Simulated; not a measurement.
Sc5Te2Rh, a cell with a point defect

```
Sc Rh Te
1.0
     3.67474    6.64302   -0.17519
    -4.12561    6.90333    0.06604
    -0.11996   -0.03133    3.97131
Sc Rh Te
5 1 2
Direct
  0.22789 0.76487 0.01385
  0.76317 0.98957 0.02411
  0.61923 0.39287 0.51282
  0.38732 0.99358 0.51778
  0.99937 0.61666 0.49648
  0.00203 0.00920 0.51792
  0.34782 0.32904 0.02238
  0.66478 0.67660 0.00526
```

Method: PBE, no spin polarisation; PAW, plane waves to 420 eV, 3×3×5 (shifted by 0.5, 0.5, 0.5 steps) mesh, fermi-dirac occupations (width 0.1 eV), atoms fixed.

Problem. Where is the largest force?

Solution. The largest is on Sc2: 0.73 eV/Å, components (0.05, 0.68, -0.26). It makes 69° with the line to a nearest neighbour, Rh6 at 2.67 Å.

Problem. What happens at the Fermi level?

Solution. It is a metal, with about 8.5 states/eV a cell as the mean within 0.25 eV of the Fermi level, mostly Sc d (77 %).

Problem. What is the formation energy?

Solution. -0.62 eV an atom against the elements' usual phases (free molecules for gases, crystals otherwise, with no correction for O₂ or N₂), so it is bound against them; other compounds may still compete. Relaxing would lower it.

Problem. What does the stress say?

Solution. The pressure is -4.9 GPa (compression positive), so with the atoms held at these fractions the cell would first shrink. The principal stresses -7.5, -5.0, -2.3 GPa differ, so its shape would change too.

Problem. Describe some of the short contacts.

Solution. Sc–Rh at 2.62 Å: least valence density 0.33 e/Å³ and ELF 0.18 there. Sc–Te at 2.96 Å: least valence density 0.20 e/Å³ and ELF 0.13 there. Sc–Sc at 3.05 Å: least valence density 0.14 e/Å³ and ELF 0.14 there. Both are smooth PAW fields, read partly inside the augmentation spheres.

Origin: a cell with a point defect, so it need not be a known compound. Caveats: the k mesh is coarse if the cell is a metal.

Cost: the run behind this (8 atoms in its input) needed 46 s of wall time on 2 threads of Arm Neoverse N1, with a peak memory of 0.61 GiB. Command: `dft run input.yaml --threads 2 --pin off --max-ram 2560MiB --backend cpu --events-out ev --progress --plain --runs-dir out`. The host was shared with other jobs. The program was a development build.
